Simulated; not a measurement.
Method: DFT PBE, scalar-relativistic, plane waves, PAW. Cutoff 420 eV, Γ-centred 12×12×6 mesh (12-atom cell), Gaussian smearing of 0.02 eV, no spin polarisation.

The zero of energy is the elements' standard structures at the same level (O₂ as a molecule); no fitted shifts are applied. The references include crystalline Hg.

Question: Propose a candidate for a monoclinic narrow-gap semiconductor with formula Cd2HgO3, with a gap near 0.3 eV, a formation energy near −0.72 eV/atom and a density near 9.10 g/cm³, in a cell of 12 atoms. Its symmetry should be C2/c (No. 15).

Answer: Cd2HgO3, space group C2/c (No. 15). Cd is surrounded by 5 O at 2.37–2.39 Å and 1 O at 2.64 Å; Hg is surrounded by 2 O at 2.12 Å and 4 O at 2.65–2.67 Å; O on a site of symmetry 2 has 2 Hg at 2.12 Å, 2 Cd at 2.64 Å and 2 Hg at 2.67 Å; O on a site of symmetry 1 is surrounded by 5 Cd at 2.37–2.39 Å and 1 Hg at 2.65 Å.

Space group C2/c (No. 15). a = 15.646 Å, b = 3.370 Å, c = 6.712 Å, α = 90.00°, β = 102.39°, γ = 90.00°
| atom | site | symmetry | x | y | z |
| --- | --- | --- | --- | --- | --- |
| Cd | 8f | 1 | 0.3291 | 0.5033 | 0.1646 |
| Hg | 4b | -1 | 0.0000 | 0.5000 | 0.0000 |
| O | 4e | 2 | 0.0000 | 0.8843 | 0.7500 |
| O | 8f | 1 | 0.1734 | 0.4987 | 0.0867 |

| Item | Value |
| --- | --- |
| Volume per atom | 14.40 Å³ |
| Density | 9.10 g/cm³ |
| Energy over the elements | −0.722 eV/atom |
| Gap on the 12×12×6 mesh of the 12-atom cell | 0.31 eV |

The structure comes from a generated guess, relaxed at this level; another structure or a mixture of phases may lie lower. Other answers may fit too; this one was computed.

Spin–orbit coupling, which can matter for Hg, is left out. Kohn–Sham gaps at this level usually fall short of measured ones. The missing spin–orbit coupling can work the other way here. Small gaps are read on the mesh alone, and bands can cross between its points. This cell was reached by moving the atoms of another relaxed cell at random and relaxing again, last within the group found; it had no such test of its own.

Wall-clock times with 12 atoms in the input, where recorded: PBE single point, 11 s; PBE cell relaxation, 3.8 min. They ran on 4 threads of Arm Neoverse V2. Launch command: `dft run input.yaml --threads 4 --pin off --max-ram 8192MiB --backend cpu --events-out ev --progress --plain --runs-dir out`. The times give a sense of scale, and aren't a controlled comparison. The hosts were shared, so the times are rough. The program was a development build.
